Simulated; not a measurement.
ZrS₂ in the 3R-MoS2-type structure (r2SCAN+rVV10 geometry), in the program:

```cif
data_structure
_symmetry_space_group_name_H-M 'R3m:H'
_symmetry_Int_Tables_number 160
_cell_length_a 3.5648
_cell_length_b 3.5648
_cell_length_c 18.5184
_cell_angle_alpha 90.000
_cell_angle_beta 90.000
_cell_angle_gamma 120.000
_cell_volume 203.80
loop_
_atom_site_label
_atom_site_type_symbol
_atom_site_symmetry_multiplicity
_atom_site_Wyckoff_symbol
_atom_site_fract_x
_atom_site_fract_y
_atom_site_fract_z
_atom_site_occupancy
Zr1 Zr 3 a 0.00000 0.00000 0.00012 1
S1 S 3 a 0.33333 0.66667 0.24877 1
S2 S 3 a 0.66667 0.33333 0.08444 1
```

G0W0@PBE with 372 empty bands, a screening cutoff of 180 eV and a 6×6×6 mesh (PAW, contour deformation) gives 1.053 eV over the mesh points, from a PBE gap of 0.206 eV; it sums over 384 bands with 361 plane waves in the screening and a wave cutoff of 420 eV. G0W0 here is at a finite number of bands, screening cutoff and k mesh, not at the basis limit. No spin polarisation and no zero-point or thermal motion; the cell was built from a prototype and may be hypothetical.

(1) Estimate the gap with potentials of the kind norm-conserving.

(2) Estimate the gap with empty bands 154, screening cutoff 100 eV.

Results:

(1) 1.039 eV (-0.014 eV), from a Kohn-Sham gap of 0.209 eV.

(2) 0.954 eV (-0.099 eV), from a Kohn-Sham gap of 0.206 eV.

Run times: 3 timed runs behind this (inputs of 3 atoms) took 2.3 to 3.4 min of wall time each, on one NVIDIA H100 GPU, with 2 threads of AMD EPYC 7R13 (Zen 3). The hosts were shared, so the times are rough. The program was a development build.
